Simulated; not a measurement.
# Energy, volume and coordination in Ge₃As₂

Level of theory: DFT PBE, scalar-relativistic, plane waves, PAW. Settings: cutoff 420 eV, Γ-centred meshes spaced at most about 0.3 Å⁻¹, and about 0.25 Å⁻¹ or finer for metals (2π included), Gaussian smearing. No spin polarisation.

These are static total energies at zero pressure. Rows are sorted by volume; energies count from the lowest form computed. Coordination counts As atoms around Ge (those within 1.25 times the shortest such distance or 1.15 times the sum of covalent radii; a plus sign parts nearer from farther groups; the shortest distance is added where it is long for a bond; a slash parts the counts of unlike sites).

| row | form | source | atoms | coordination | V (Å³/atom) | gap on mesh (eV) | ΔE (meV/atom) |
| --- | --- | --- | --- | --- | --- | --- | --- |
| 1 | Cmce | invented | 10 | Ge 2/4 | 20.4 | 0 | ? |
| 2 | P6_3/mmc | invented | 10 | Ge 3/6 | 21.2 | 0 | 61 |
| 3 | Pm | invented | 5 | Ge 1/3+1 from 3.0 Å | 22.7 | 0 | 28 |
| 4 | Imm2 | invented | 5 | Ge 2/3 | 23.0 | 0 | 0 |
| 5 | P6_3/mmc | invented | 10 | Ge 3/6 from 2.9 Å | 23.5 | 0 | 69 |

The cell of row 1:

```
Ge As
1.0
     3.40953   -5.19176    0.00000
     3.40953    5.19176    0.00000
     0.00000    0.00000    5.76395
Ge As
6 4
Direct
  0.00000 0.00000 0.50000
  0.50000 0.50000 0.00000
  0.09400 0.40600 0.25000
  0.40600 0.09400 0.75000
  0.59400 0.90600 0.25000
  0.90600 0.59400 0.75000
  0.66174 0.33826 0.37289
  0.83826 0.16174 0.87289
  0.16174 0.83826 0.12712
  0.33826 0.66174 0.62711
```

Question: How far above the lowest form does the open row lie?

Answer: 91 meV/atom, which puts it above row 5, the highest in the table. Counting As atoms around Ge, row 1 has Ge 2/4 and the lowest form (row 4) has Ge 2/3.

An observed structure of this formula, if there is one, may be missing.

For metals, differences of a few meV/atom aren't resolved. No dispersion correction is applied, so the spacing and binding between layers, chains or molecules are poorly described (P6_3/mmc at 21.2 Å³/atom), and this can change margins and order among such cells. The zero gap of Imm2, P6_3/mmc at 21.2 Å³/atom, P6_3/mmc at 23.5 Å³/atom, Cmce may come from the functional, which often closes small gaps. Cells relaxed within their symmetry can be saddle points. Some types were kept out of the candidates beforehand, so the set may lack a known form.
